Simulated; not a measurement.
An input:

```yaml
crystal:
  lattice:
    - [3.2931264245, 0.0, 0.0]
    - [-1.6465632123, 2.8519311415, 0.0]
    - [0.0, 0.0, 5.4554160469]
  atoms:
    - { symbol: Sb, position: [0.3333333333, 0.6666666667, 0.25] }
    - { symbol: Sb, position: [0.6666666667, 0.3333333333, 0.75] }
hamiltonian:
  xc: revpbe
  pseudopotentials:
    kind: paw
    paw:
      Sb: "pseudopotentials/Sb.paw"
basis:
  ecutwfc: 420
  fft_grid_basis: typed
kpoints:
  mp_grid: { grid: [12, 12, 7], shift: [0, 0, 0] }
magnetization:
  spin_polarized: false
scf:
  occupations: { method: fermi_dirac, width: 0.1 }
  lower_state_search: "off"
output:
  stress: true
```

and its output:

```
Engine: dft, x86_64-unknown-linux-gnu
Pseudopotentials: kind: paw
Pseudopotential: Sb, paw, valence charge 15, recommended cutoff 420 eV (normal) 
Functional definition: revPBE
  parameter kappa = 1.245
  parameter beta = 0.06672455060314922
  exchange = pbe_x(kappa = kappa, mu = beta*pi^2/3)
  correlation = pbe_c(beta = beta)
Crystal: 2 atoms, lattice volume = 51.236 Å³
Basis set: ecut = 420 eV, 1003 PW (Γ)
Bands: 19, of which v1, the nominal top of the filled ones, is band 15 counted from 1 (14 counted from 0)
Symmetry: 24 space group operations
Space group: P63/mmc (ITA 194), of the structure as read, at distance tolerance 3.7e-5 Å
k-points: 76 of 1008
Non-local potential: Sb, projectors of the file, l = 0: 2, l = 1: 2, l = 2: 2, l = 3: 2
PAW form: soft (Blöchl's): semilocal exchange-correlation on the pseudo side does not see the compensation charge
PAW frozen core: Sb, regenerated for the run's functional, and the local potential with it (the file was generated under x = pbe(κ = 0.804, μ = 0.2195149727645171), c = pbe(β = 0.06672455060314922))
PAW one-centre angular grid: Sb, 590 points (default); XC on 64 Gauss nodes
Initial density: superposition of atomic densities (neutral atoms: chi_scale 0, normalization atom), corrected by the library's trained network
Initial wavefunctions: pseudopotential atomic-orbital guess
Functional: x = revpbe(κ = 1.245, μ = 0.2195149727645171), c = pbe(β = 0.06672455060314922)
SCF iter   1: F=—  HF=-12980.698240 eV  |F-HF|=—  |Δ(HF+E_count)|=         —  Δρ=2.66e-3  dr2=1.77e-3  ethr=1.77e-3  ⟨swp⟩=5.5  Hψ=6962  notcnv=0
SCF iter   2: F=—  HF=-12980.697138 eV  |F-HF|=—  |Δ(HF+E_count)|=   1.10e-3  Δρ=1.21e-3  dr2=4.97e-4  ethr=5.89e-6  ⟨swp⟩=2.0  Hψ=3017  notcnv=0
SCF iter   3: F=—  HF=-12980.697332 eV  |F-HF|=—  |Δ(HF+E_count)|=   1.94e-4  Δρ=5.76e-4  dr2=1.23e-4  ethr=1.66e-6  ⟨swp⟩=1.0  Hψ=1436  notcnv=0
SCF iter   4: F=—  HF=-12980.697382 eV  |F-HF|=—  |Δ(HF+E_count)|=   5.03e-5  Δρ=5.60e-5  dr2=1.09e-6  ethr=4.10e-7  ⟨swp⟩=2.0  Hψ=1814  notcnv=0
SCF iter   5: F=—  HF=-12980.697384 eV  |F-HF|=—  |Δ(HF+E_count)|=   1.39e-6  Δρ=1.10e-5  dr2=4.65e-8  ethr=3.64e-9  ⟨swp⟩=2.4  Hψ=2222  notcnv=0
SCF iter   6: F=-12980.697384 eV  HF=-12980.697384 eV  |F-HF|=3.67e-10  |Δ(HF+E_count)|=   2.40e-8  Δρ=1.60e-6  dr2=1.34e-9  ethr=1.55e-10  ⟨swp⟩=3.0  Hψ=5125  notcnv=0
SCF 1 converged in 6 iterations: F = -12980.697384 eV  dr2 = 1.34e-9
SCF converged after 6 iterations
Free energy (F): -12980.697384 eV
Harris-Foulkes:  -12980.697384 eV  (|F-HF|=3.67e-10)
Internal energy: -12980.652586 eV  (E = F + TS)
E sigma→0 (E₀):  -12980.674985 eV
Entropy (-TS):   -0.044798 eV (-22.399 meV/atom)
Fermi energy:    12.606275 eV
--- Per-component energies (eV) ---
  E_band       = -264.080754
  E_kinetic    = 414.205605
  E_local      = -2785.242614  (includes V_loc(G=0)·N_el)
  E_nonlocal   = 722.564511
  E_hartree    = 1281.637022
  E_xc         = -277.950779
  E_vxc        = -193.341473  (∫ρ·V_xc dr)
  E_paw        = -9161.671539  (= ΣΔE_a)
  E_vpaw       = -985.539232  (= ΣTr[D̂ρ^β])
  E_aug_tail   = -0.000003  (compensation charges beyond the density's cutoff)
  E_ewald      = -3174.180966
  E_core_change = -0.013823  (= ΣΔE_core)
  E_smearing   = -0.044798  (= −TS)
  E_closure    = 0.000000  (closes the sum)
  Σ components = -12980.697384   (vs F -12980.697384, Δ=0.00e0)
--- Stress (GPa, compression-positive) ---
        6.298859       0.000000       0.000000
       -0.000000       6.298859       0.000000
        0.000000       0.000000       4.962319
  P = ⅓ Tr σ = 5.8533 GPa (58.533 kbar)
```

Timing: the revPBE equation of state behind this (2 atoms in its input) took 0.9 s of wall time on 2 threads of Intel Xeon 6975P-C (Granite Rapids). The host was shared, and the program was a development build.
